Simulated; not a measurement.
Theory: DFT PBE, scalar-relativistic, plane waves, PAW. Settings: cutoff 420 eV, Γ-centred meshes spaced at most about 0.3 Å⁻¹, and about 0.25 Å⁻¹ or finer for metals (2π included), Gaussian smearing. No spin polarisation.

These are static total energies at zero pressure.

Problem. Order these relaxed structures of Cd3SO2 by energy, lowest first, with the energy over the lowest of them.
A.

Space group Cmc2_1 (No. 36). a = 11.541 Å, b = 6.600 Å, c = 6.116 Å, α = 90.00°, β = 90.00°, γ = 90.00°
```csv
atom,site,symmetry,x,y,z
Cd,8b,1,0.6852,0.8529,0.3605
Cd,4a,m..,0.0000,0.2021,0.9189
S,4a,m..,0.0000,0.1812,0.4971
O,8b,1,0.6722,0.8351,0.9965
```

B.

Space group Pm (No. 6). a = 5.909 Å, b = 3.471 Å, c = 5.966 Å, α = 90.00°, β = 119.08°, γ = 90.00°
```json
{"atom": "Cd", "site": "1b", "symmetry": "m", "x": "0.3372", "y": "0.5000", "z": "0.8791"}
{"atom": "Cd", "site": "1a", "symmetry": "m", "x": "0.1225", "y": "0.0000", "z": "0.2845"}
{"atom": "Cd", "site": "1a", "symmetry": "m", "x": "0.7134", "y": "0.0000", "z": "0.5904"}
{"atom": "S", "site": "1b", "symmetry": "m", "x": "0.7856", "y": "0.5000", "z": "0.2787"}
{"atom": "O", "site": "1b", "symmetry": "m", "x": "0.4255", "y": "0.5000", "z": "0.5556"}
{"atom": "O", "site": "1a", "symmetry": "m", "x": "0.1158", "y": "0.0000", "z": "0.9117"}
```

Solution. A (0 meV/atom), B (91 meV/atom). Counting O or S atoms around Cd (for each partner element, those within 1.25 times its shortest distance or 1.15 times the sum of covalent radii, where it is the nearest in units of that sum or under 1.3; a slash parts the counts of unlike sites): A has Cd 4; B has Cd 4/5. Both come from invented guesses.

Cells relaxed within their symmetry can be saddle points. Some types were kept out of the candidates beforehand, so the set may lack a known form.
